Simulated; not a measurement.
Single point with r2SCAN, no spin polarisation. Cutoff 500 eV, PAW datasets, 4×5×4 (shifted by 0.5, 0.5, 0.5 steps) k mesh, fermi-dirac filling (width 0.0135 eV).

Computed maps in the lattice plane spanned by b (left to right, 4.52 Å, 14 points from zero) and c (bottom to top, 5.78 Å, 18 points from zero), 67° apart, at height 0.634 along a. The fields are smooth PAW ones with compensation charges, not the true ones near nuclei.

Valence density. Digits on a logarithmic scale: 0 up to 0.03 e/Å³, each further digit a factor of 1.6, 9 from 1.3 e/Å³ up:
```
66899999766676
76699999767899
97668998767999
98655666556899
98654444445799
87644333334568
66543332233445
44433344422334
33332479963223
23322499996222
23332389999422
33333359999522
33444335998522
34555433454323
45676643332223
45899965433333
46999997544444
56999999655555
```

Question: The cell is NaTaAg. Which atoms lie within 0.2 Å of this plane, and where (fractions of b and c)?

Answer: Na at (0.58, 0.39), Ta at (0.33, 0.98). The whole cell:
```
CELL_PARAMETERS angstrom
-2.25830 3.69263 3.83992
4.51754 -0.00083 0.00135
2.25693 3.69166 -3.83980
ATOMIC_POSITIONS crystal
Na 0.63412 0.58295 0.38588
Na 0.22116 0.69563 0.79356
Ta 0.63019 0.32963 0.97640
Ta 0.01509 0.31378 0.38332
Ag 0.20750 0.97262 0.24733
Ag 0.75235 0.97654 0.79424
```

Origin: a known structure type with other elements, at an estimated volume, so it need not be a known compound. Caveats: the k mesh is coarse if the cell is a metal; atoms or cell far from equilibrium.

The run behind this (6 atoms in its input) needed 3.8 min of wall time on one thread (processor not recorded). The program was a development build.
